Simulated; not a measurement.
Level of theory: DFT PBE, scalar-relativistic, plane waves, PAW. Settings: cutoff 420 eV, Γ-centred meshes spaced at most about 0.3 Å⁻¹, and about 0.25 Å⁻¹ or finer for metals (2π included), Gaussian smearing. No spin polarisation.

Temperature and zero-point effects are left out.

Compare these two cells of CsI2, each relaxed at this level.

A.

```xyz
3
Lattice="6.6807 0.0000 0.0000 -3.3403 5.7856 0.0000 0.0000 0.0000 3.5233" Properties=species:S:1:pos:R:3 pbc="T T T"
Cs    3.3403    1.9285    1.7616
I     0.0000    0.0000    1.7616
I     0.0000    3.8571    0.0000
```

B.

```xyz
3
Lattice="0.0000 4.4982 4.4982 4.4982 0.0000 4.4982 4.4982 4.4982 0.0000" Properties=species:S:1:pos:R:3 pbc="T T T"
Cs    0.0000    0.0000    0.0000
I     2.2491    2.2491    2.2491
I     6.7473    6.7473    6.7473
```

Question: Which is lower in energy, and by how much?

Answer: A is lower, by 41 meV/atom. A has space group P-6m2 (No. 187), 45.4 Å³/atom and no gap on its mesh; B has the fluorite type, space group Fm-3m (No. 225), 60.7 Å³/atom and no gap. Counting I atoms around Cs (those within 1.25 times the shortest such distance or 1.15 times the sum of covalent radii, 1.27 where that leaves under three; a plus sign parts nearer from farther groups), A has Cs 3+6 and B has Cs 8. The denser one is the lower, and pressure would at first widen the difference. Both come from invented guesses. The lowest form computed isn't among them: it has space group I4/mmm (No. 139), 53.6 Å³/atom and lies 70 meV/atom below the best shown.

Spin–orbit coupling, which can matter for I, is left out. In P-6m2, Fm-3m an odd number of electrons in the primitive cell allows no gap without spin; a larger cell or a magnetic state could open one. A magnetic state wasn't ruled out in cells without spin, among them P-6m2, Fm-3m. Cells relaxed within their symmetry can be saddle points. Some structure types and database cells were kept out of the candidates from the start, so a known form may be missing.
